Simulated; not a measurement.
# NiAl/LiH/NiAl under bias, part 2 of 5

What current flows through NiAl/LiH/NiAl, and is the curve linear and symmetric? Both electrodes are NiAl B2(001); the barrier is LiH rock salt(001) (non-polar). In the first transport cell, after relaxation, the nearest pair of electrode and barrier is Ni–Li at 3.10 Å, along the normal, at the lower face and Ni–Li at 3.10 Å, along the normal, at the upper one. All share a net of side 2.863 Å, which strains the lower electrode by -0.9 % and the barrier by +1.0 %, against typed lattice constants near PBE's. The first steps treat the bulk electrodes alone.

PBE DFT, plane waves, PAW files (the session's first sound run).

So far: The structure; The strained electrode.

### 3. Relaxation

System of this step: NiAl/LiH/NiAl. The cell holds 16 atoms: 4 Al, 4 Ni, 4 H and 4 Li. Cell: a = 2.863 Å, b = 2.863 Å, c = 35.841 Å, α = 90.0°, β = 90.0°, γ = 90.0°. Vacuum lies along c.

Tunnelling depends exponentially on distance, so the interfaces are relaxed first. A short slab in vacuum serves: only the barrier and the layers next to it are taken over, and later cells can add or drop layers in the barrier's middle. The dipole correction removes the field that unlike faces would set up across the vacuum.

The input, input.yaml:

```yaml
crystal:
  lattice:
    - [2.863, 0.0, 0.0]
    - [0.0, 2.863, 0.0]
    - [0.0, 0.0, 35.8408618995]
  atoms:
    - { symbol: Al, position: [0.5, 0.5, 0.2232089179] }
    - { symbol: Ni, position: [0.0, 0.0, 0.2637896942] }
    - { symbol: Al, position: [0.5, 0.5, 0.3043704705] }
    - { symbol: Ni, position: [0.0, 0.0, 0.3449512468] }
    - { symbol: H, position: [0.5, 0.5, 0.4166571117] }
    - { symbol: Li, position: [0.0, 0.0, 0.4166571117] }
    - { symbol: H, position: [0.0, 0.0, 0.4722190372] }
    - { symbol: Li, position: [0.5, 0.5, 0.4722190372] }
    - { symbol: H, position: [0.5, 0.5, 0.5277809628] }
    - { symbol: Li, position: [0.0, 0.0, 0.5277809628] }
    - { symbol: H, position: [0.0, 0.0, 0.5833428883] }
    - { symbol: Li, position: [0.5, 0.5, 0.5833428883] }
    - { symbol: Ni, position: [0.5, 0.5, 0.6550487532] }
    - { symbol: Al, position: [0.0, 0.0, 0.6956295295] }
    - { symbol: Ni, position: [0.5, 0.5, 0.7362103058] }
    - { symbol: Al, position: [0.0, 0.0, 0.7767910821] }
kpoints:
  mp_grid: { grid: [8, 8, 1] }
scf:
  occupations: { method: fermi_dirac, width: 0.1 }
  max_iter: 150
hamiltonian:
  xc: pbe
efield:
  axis: 3
  dipole_correction: true
relax:
  f_tol: 0.04
  max_steps: 60
output:
  forces: true
```

Command:

```
$ dft run input.yaml --threads 4 --pin off --max-ram 16384MiB --backend cpu --events-out ev --progress --plain --runs-dir out
```

Numbers of over 12 decimals in the logs are rounded to 6 here.

Log:

```text
[...]
Crystal: 16 atoms, lattice volume = 293.779 Å³
Basis set: ecut = 420 eV, 5739 PW (Γ), exchange–correlation on 40×40×480 points (8 copies of the dense FFT grid, shifted against one another)
Bands: 66, of which v1, the nominal top of the filled ones, is band 50 counted from 1 (49 counted from 0)
Symmetry: 8 space group operations
k-points: 15 of 64
[...]
SCF iter   1: F=—  HF=-26394.609231 eV  |F-HF|=—  |Δ(HF+E_count)|=         —  Δρ=9.72e-3  dr2=2.52e0  ethr=1.77e-3  p=0.000 e·Å  D=1.16e-13 V/Å  ΔV_dip=-0.00 eV  dr2_dipole=4.77e-7  V_vac-E_F(+/−)=4.23/4.23 eV  ⟨swp⟩=9.3  Hψ=4871  notcnv=0  defer=26
efield: sawtooth ramp at fractional position 0.9500 (placed from the atoms, in the widest stretch of the axis that holds none; the zero of the levels goes with the place), width 0.1000; the density the first Hamiltonian is built on has a dipole p = 0.000 e·Å; the dipole correction subtracts the counter field D = 1.16e-13 V/Å, which shifts the + side's vacuum level by -0.00 eV against the − side's; the planar-averaged density in the ramp window peaks in size at 2.8e-5 e/Å³
[...]
SCF iter   2: F=—  HF=-26394.540756 eV  |F-HF|=—  |Δ(HF+E_count)|=   6.85e-2  Δρ=4.23e-3  dr2=3.65e-1  ethr=1.77e-3  p=0.000 e·Å  D=2.22e-6 V/Å  ΔV_dip=-0.00 eV  dr2_dipole=7.61e-8  V_vac-E_F(+/−)=4.11/4.11 eV  ⟨swp⟩=2.5  Hψ=1267  notcnv=0  defer=68
[...]
SCF iter   6: F=-26394.536835 eV  HF=-26394.536835 eV  |F-HF|=4.38e-7  |Δ(HF+E_count)|=   8.93e-5  Δρ=8.10e-5  dr2=3.21e-5  ethr=4.00e-8  p=0.000 e·Å  D=8.12e-8 V/Å  ΔV_dip=-0.00 eV  dr2_dipole=3.57e-8  V_vac-E_F(+/−)=4.13/4.13 eV  ⟨swp⟩=3.9  Hψ=3954  notcnv=0
SCF 1 converged in 6 iterations: F = -26394.536835 eV  dr2 = 3.21e-5
[...]
relax step   1: F+E_penalty+E_count = -26394.53683454 eV  Δ(F+E_penalty+E_count) = +0.000e0 eV  max|allowed force component| = 9.266e-1 eV/Å  Δτ_max = 0.0000 Å  (6 SCF iters, dr2 threshold 4.00e-5 eV, accepted)
[...]
SCF iter   1: F=—  HF=-26394.886275 eV  |F-HF|=—  |Δ(HF+E_count)|=         —  Δρ=1.68e-2  dr2=4.39e0  ethr=3.10e-3  p=0.000 e·Å  D=8.12e-8 V/Å  ΔV_dip=-0.00 eV  dr2_dipole=2.98e-9  V_vac-E_F(+/−)=4.11/4.11 eV  ⟨swp⟩=5.6  Hψ=2869  notcnv=0  defer=59
efield: sawtooth ramp at fractional position 0.9500 (handed on by an earlier solve), width 0.1000; the density the first Hamiltonian is built on has a dipole p = 0.000 e·Å; the dipole correction subtracts the counter field D = 8.12e-8 V/Å, which shifts the + side's vacuum level by -0.00 eV against the − side's; the planar-averaged density in the ramp window peaks in size at 1.0e-5 e/Å³
[...]
SCF iter   2: F=—  HF=-26394.798640 eV  |F-HF|=—  |Δ(HF+E_count)|=   8.76e-2  Δρ=7.73e-3  dr2=8.78e-1  ethr=3.10e-3  p=0.000 e·Å  D=1.83e-7 V/Å  ΔV_dip=-0.00 eV  dr2_dipole=3.41e-8  V_vac-E_F(+/−)=4.17/4.17 eV  ⟨swp⟩=2.3  Hψ=1498  notcnv=0  defer=72
[...]
SCF iter   8: F=-26394.700700 eV  HF=-26394.700693 eV  |F-HF|=6.51e-6  |Δ(HF+E_count)|=   4.29e-6  Δρ=2.48e-5  dr2=2.67e-6  ethr=4.53e-8  p=0.000 e·Å  D=4.86e-8 V/Å  ΔV_dip=-0.00 eV  dr2_dipole=8.05e-15  V_vac-E_F(+/−)=4.10/4.10 eV  ⟨swp⟩=4.0  Hψ=2867  notcnv=0
SCF 2 converged in 8 iterations: F = -26394.700700 eV  dr2 = 2.67e-6
[...]
relax step   2: F+E_penalty+E_count = -26394.70069995 eV  Δ(F+E_penalty+E_count) = -1.639e-1 eV  max|allowed force component| = 5.970e-1 eV/Å  Δτ_max = 0.1465 Å  (8 SCF iters, dr2 threshold 5.37e-5 eV, accepted)
SCF iter   1: F=—  HF=-26395.082541 eV  |F-HF|=—  |Δ(HF+E_count)|=         —  Δρ=1.90e-2  dr2=6.26e0  ethr=3.10e-3  p=0.000 e·Å  D=4.88e-8 V/Å  ΔV_dip=-0.00 eV  dr2_dipole=8.54e-9  V_vac-E_F(+/−)=4.08/4.08 eV  ⟨swp⟩=5.9  Hψ=2992  notcnv=0  defer=53
[...]
SCF iter   8: F=-26394.788228 eV  HF=-26394.788232 eV  |F-HF|=3.90e-6  |Δ(HF+E_count)|=   2.98e-6  Δρ=6.70e-5  dr2=1.15e-5  ethr=2.23e-8  p=0.000 e·Å  D=2.15e-7 V/Å  ΔV_dip=-0.00 eV  dr2_dipole=1.41e-10  V_vac-E_F(+/−)=3.96/3.96 eV  ⟨swp⟩=3.2  Hψ=3819  notcnv=0
WARN: efield: at this solve's end the planar-averaged density reaches 1.80e-5 e/Å³ inside the ramp window [0.9221, 0.0779] (bound 1e-5 e/Å³); by the running means of the window's planes the mean density over a ramp is at most 1.19e-5 e/Å³, which is held to the bound (the quickstart, § The vacuum guard, A window that rings); the window's nearer edge stands 4.97 Å from this solve's nearest atom along the axis. Its work [...]
SCF 3 converged in 8 iterations: F = -26394.788228 eV  dr2 = 1.15e-5
relax step   3: F+E_penalty+E_count = -26394.78822844 eV  Δ(F+E_penalty+E_count) = -8.753e-2 eV  max|allowed force component| = 1.506e-1 eV/Å  Δτ_max = 0.1945 Å  (8 SCF iters, dr2 threshold 2.23e-5 eV, accepted)
[...]
relax step   4: F+E_penalty+E_count = -26394.80521641 eV  Δ(F+E_penalty+E_count) = -1.699e-2 eV  max|allowed force component| = 1.279e-1 eV/Å  Δτ_max = 0.1337 Å  (10 SCF iters, accepted)
[...]
relax step   5: F+E_penalty+E_count = -26394.81525563 eV  Δ(F+E_penalty+E_count) = -1.004e-2 eV  max|allowed force component| = 6.008e-2 eV/Å  Δτ_max = 0.0466 Å  (9 SCF iters, accepted)
SCF iter   1: F=—  HF=-26394.817966 eV  |F-HF|=—  |Δ(HF+E_count)|=         —  Δρ=1.62e-3  dr2=3.65e-2  ethr=4.10e-4  p=0.000 e·Å  D=1.19e-7 V/Å  ΔV_dip=-0.00 eV  dr2_dipole=1.38e-10  V_vac-E_F(+/−)=3.91/3.91 eV  ⟨swp⟩=3.5  Hψ=1948  notcnv=0  defer=80
[...]
SCF iter   9: F=-26394.816079 eV  HF=-26394.816079 eV  |F-HF|=4.31e-9  |Δ(HF+E_count)|=   4.26e-8  Δρ=3.19e-6  dr2=2.57e-8  ethr=1.00e-10  p=-0.000 e·Å  D=-5.52e-8 V/Å  ΔV_dip=0.00 eV  dr2_dipole=5.55e-15  V_vac-E_F(+/−)=3.90/3.90 eV  ⟨swp⟩=4.0  Hψ=2905  notcnv=0
[...]
SCF 6 converged in 9 iterations: F = -26394.816079 eV  dr2 = 2.57e-8
relax step   6: F+E_penalty+E_count = -26394.81607880 eV  Δ(F+E_penalty+E_count) = -8.232e-4 eV  max|allowed force component| = 1.400e-2 eV/Å  Δτ_max = 0.0161 Å  (9 SCF iters, accepted)
SCF converged after 9 iterations
Free energy (F): -26394.816079 eV
[...]
Internal energy: -26394.645389 eV  (E = F + TS)
E sigma→0 (E₀):  -26394.730734 eV
Entropy (-TS):   -0.170690 eV (-10.668 meV/atom)
Fermi energy:    3.097968 eV
Dipole field:    D = -0.000000 V/Å  (p = -0.000000 e·Å, saw-weighted, corrected)
Work function:   Φ+ = 3.9028 eV   Φ− = 3.9028 eV
Levels:          The Fermi level and band energies are counted from a zero that moves with the ramp; work functions are not
Vacuum region:   at the solve's end the planar-averaged density reaches 2.83e-5 e/Å³ inside the ramp window [0.9221, 0.0779] (bound 1e-5 e/Å³), and -1.59e-5 e/Å³ on another of its planes; by the running means of the window's planes the mean density over a ramp is at most 1.82e-5 e/Å³, which is held to the bound (the quickstart, § The vacuum guard, A window that rings)
[...]
--- Forces (eV/Å), atoms counted from 1 ---
  atom   1  Al    -0.00000000     0.00000000    -0.00239415
  atom   2  Ni     0.00000000     0.00000000     0.01057768
  atom   3  Al     0.00000000     0.00000000    -0.01400206
  atom   4  Ni     0.00000000     0.00000000    -0.00148445
  atom   5  H      0.00000000     0.00000000     0.00018259
  atom   6  Li     0.00000000     0.00000000     0.00156503
  atom   7  H      0.00000000     0.00000000    -0.00013322
  atom   8  Li     0.00000000     0.00000000    -0.00200015
  atom   9  H     -0.00000000     0.00000000     0.00013385
  atom  10  Li    -0.00000000     0.00000000     0.00199867
  atom  11  H     -0.00000000     0.00000000    -0.00018193
  atom  12  Li     0.00000000     0.00000000    -0.00156822
  atom  13  Ni    -0.00000000     0.00000000     0.00148099
  atom  14  Al     0.00000000     0.00000000     0.01399746
  atom  15  Ni     0.00000000     0.00000000    -0.01056696
  atom  16  Al     0.00000000     0.00000000     0.00239449
  max |Σ_I F_I| component: 3.64e-7 eV/Å
--- Relaxed structure (6 steps of the walk, 6 accepted, 0 SCFs on fresh bases) ---
  F+E_penalty+E_count = -26394.81607880 eV   max|allowed force component| = 1.400e-2 eV/Å
  atoms:
    - { symbol: Al, position: [0.500000, 0.500000, 0.212315] }
    - { symbol: Ni, position: [0, 0.0, 0.249784] }
    - { symbol: Al, position: [0.500000, 0.500000, 0.294428] }
    - { symbol: Ni, position: [0, 0.0, 0.331243] }
    - { symbol: H, position: [0.500000, 0.500000, 0.417367] }
    - { symbol: Li, position: [0, 0.0, 0.417608] }
    - { symbol: H, position: [0, 0.0, 0.472429] }
    - { symbol: Li, position: [0.500000, 0.500000, 0.472276] }
    - { symbol: H, position: [0.500000, 0.500000, 0.527571] }
    - { symbol: Li, position: [0, 0.0, 0.527725] }
    - { symbol: H, position: [0, 0.0, 0.582634] }
    - { symbol: Li, position: [0.500000, 0.500000, 0.582393] }
    - { symbol: Ni, position: [0.500000, 0.500000, 0.668757] }
    - { symbol: Al, position: [0, 0.0, 0.705572] }
    - { symbol: Ni, position: [0.500000, 0.500000, 0.750216] }
    - { symbol: Al, position: [0, 0.0, 0.787685] }
```

Elapsed: 38 s, on 4 threads of Arm Neoverse V1, shared host; peak memory 0.82 GiB; 2.5 min of CPU time.

The steps of the relaxation:

```csv
step,energy less that of the first step (eV),largest force component (eV/Å)
1,0.0000,0.9266
2,-0.1639,0.5970
3,-0.2514,0.1506
4,-0.2684,0.1279
5,-0.2784,0.0601
6,-0.2792,0.0140
```

Forces are held to the 8 operations that the run works with; a distortion that breaks them can't arise in this run.

The atoms that moved most (Å):

```csv
atom,dx,dy,dz,length
Ni2,0.000,0.000,-0.502,0.502
Ni15,0.000,0.000,0.502,0.502
Ni4,0.000,0.000,-0.491,0.491
Ni13,0.000,0.000,0.491,0.491
Al1,0.000,0.000,-0.390,0.390
Al16,0.000,0.000,0.390,0.390
Al3,0.000,0.000,-0.356,0.356
Al14,0.000,0.000,0.356,0.356
```

Numbers from this step:

- free energy: -26394.8161 eV
- Fermi energy: 3.098 eV

The largest force component on a free atom ends at 0.014 eV/Å. At one or more of this run's solves the program warned of density in the dipole ramp over its bound, where dipole, forces and levels can be off.

(Continued in part 3 of 5.)

[Logs are printed without paths, hosts, clocks, repeated set-up lines and the standing remarks that a program may print on its own settings, such as how far it seeks lower states.]

[Hosts, paths, dates, database ids (printed as entryN), source tags and the programs' standing remarks are cut or masked in the printed files.]
